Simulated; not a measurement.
# 6 guesses for Ga2SnO and where they end

Level of theory: DFT PBE, scalar-relativistic, plane waves, PAW. All cells share a 420 eV cutoff and Γ-centred k meshes spaced about 0.3 Å⁻¹ or finer (0.25 for metals, 2π included). No spin polarisation in the final relaxations.

Each guess was relaxed in cell and atoms at zero pressure, within the symmetry of its start. All energies are static (0 K, no zero-point motion). Coordination counts Ga or Sn atoms around O (for each partner element, those within 1.25 times its shortest distance or 1.15 times the sum of covalent radii, where it is the nearest in units of that sum or under 1.3).

| guess | made from | start group | V start (Å³/atom) | end group | V end (Å³/atom) | coordination at the end | gap on mesh (eV) | E over the lowest end (meV/atom) |
| --- | --- | --- | --- | --- | --- | --- | --- | --- |
| 1 | a cell proposed by chemical analogy | P-4m2 | 17.7 | P-4m2 | 19.6 | O 4 | 0 | 90 |
| 2 | Ti2NiPd type | Pmm2 | 20.5 | ? | ? | ? | ? | ? |
| 3 | random cell | P4mm | 19.6 | P4/mmm | 22.9 | O 2 | 0 | 216 |
| 4 | LiBiO2 type | P4/nmm | 16.9 | P4/nmm | 19.5 | O 4 | 0 | 24 |
| 5 | TlGaTe2 type | I4/mcm | 18.9 | I4/mcm | 19.4 | O 4 | 0 | 144 |
| 6 | InGaSe2 type | I4cm | 19.8 | I4/mcm | 19.8 | O 4 | 0 | 0 |

Guess 2 as it starts:

```cif
data_structure
_symmetry_space_group_name_H-M 'P 1'
_symmetry_Int_Tables_number 1
_cell_length_a 3.0958
_cell_length_b 4.9702
_cell_length_c 5.3288
_cell_angle_alpha 90.000
_cell_angle_beta 90.000
_cell_angle_gamma 90.000
_cell_volume 81.99
loop_
_atom_site_label
_atom_site_type_symbol
_atom_site_fract_x
_atom_site_fract_y
_atom_site_fract_z
_atom_site_occupancy
Ga1 Ga 0.00000 0.50000 0.79335 1
Ga2 Ga 0.00000 0.00000 0.21071 1
Sn1 Sn 0.50000 0.00000 0.68652 1
O1 O 0.50000 0.50000 0.30942 1
```

**Question.** Fill in the missing row: what does this guess relax into, and where does it rank?

**Answer.** It ends in space group Pmm2 (No. 25), with a = 3.123 Å, b = 4.701 Å, c = 5.388 Å, 19.8 Å³/atom and no gap; its coordination is O 4. It lies 108 meV/atom over the lowest end, above guess 1 and below guess 5. Counting Ga or Sn atoms around O, this end and the lowest (guess 6) both have O 4.

```cif
data_structure
_symmetry_space_group_name_H-M 'Pmm2'
_symmetry_Int_Tables_number 25
_cell_length_a 3.1230
_cell_length_b 4.7007
_cell_length_c 5.3879
_cell_angle_alpha 90.000
_cell_angle_beta 90.000
_cell_angle_gamma 90.000
_cell_volume 79.10
loop_
_atom_site_label
_atom_site_type_symbol
_atom_site_symmetry_multiplicity
_atom_site_Wyckoff_symbol
_atom_site_fract_x
_atom_site_fract_y
_atom_site_fract_z
_atom_site_occupancy
Ga1 Ga 1 b 0.00000 0.50000 0.84979 1
Ga2 Ga 1 a 0.00000 0.00000 0.03166 1
Sn1 Sn 1 c 0.50000 0.00000 0.50193 1
O1 O 1 d 0.50000 0.50000 0.61662 1
```

Formation energies are uncorrected and refer to the elements' standard structures at the same level (O₂ as a molecule). The references include grey tin.

**Question.** Is the lowest end bound against the elements?

**Answer.** Yes: its formation energy is −0.64 eV/atom. A negative formation energy is needed for stability but isn't enough: competing phases decide.

Cells relaxed within their symmetry can be saddle points. A lower structure may well exist outside this small set. Some structure types and database cells were kept out of the candidates from the start, so a known form may be missing.

Time and hardware: 12 of the runs behind this (PBE cell relaxation; inputs of 4 to 8 atoms) needed 10 s to 4.7 min of wall time each (median 40 s), on one thread of Intel Xeon 6975P-C (Granite Rapids). Launch command: `dft run input.yaml --threads 1 --pin off --max-ram 2560MiB --backend cpu --events-out ev --progress --plain --runs-dir out`. The hosts were shared, so the times are rough. The program was a development build.
